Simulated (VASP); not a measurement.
# CoO: spin-polarised run without U

CoO, P2/c (no. 13), 4 atoms in the cell. LDA; PAW potentials Co, O (LDA set).

Form of DFT+U: none; U: none; Moments started: antiparallel.

## Input

INCAR:
```
PREC = Accurate
ENCUT = 520
EDIFF = 1E-6
NELM = 200
ALGO = Normal
ISMEAR = 0
SIGMA = 0.05
LREAL = F
LASPH = T
LMAXMIX = 4
LORBIT = 11
LWAVE = F
LCHARG = F
GGA = CA
VOSKOWN = 1
ISPIN = 2
MAGMOM = 3 -3 0 0
ISIF = 2
AMIX = 0.2
BMIX = 1E-4
AMIX_MAG = 0.8
BMIX_MAG = 1E-4
```

KPOINTS:
```
k-points
0
Gamma
  10 5 7
```

POSCAR:
```
CoO
1.0
    3.0811340847      0.0000000000      0.0000000000
    0.0000000000      4.2013857869      0.0000000000
   -2.8777095433      0.0000000000      3.0785743829
Co O
2 2
Direct
    0.0000000000      0.2519510000      0.2500000000
    0.0000000000      0.7480490000      0.7500000000
    0.0000000000      0.2493930000      0.7500000000
    0.0000000000      0.7506070000      0.2500000000
```

Commands:
```
cat potpaw_LDA.64/Co/POTCAR potpaw_LDA.64/O/POTCAR > POTCAR
mpirun -np 4 vasp_std > vasp.out
```

## Result

- Gap (eV): 0.00
- Largest site moment (muB): 2.30

The moments started antiparallel.

Limits: The cell is the same for all forms and was relaxed for none; one set of starting moments was run, so another spin state or magnetic order may lie lower; functionals without U often close the gap of such magnetic crystals.

VASP 6.6.1 took 49 s on 4 cores (AMD EPYC 7R13 (Zen 3)), a shared host.
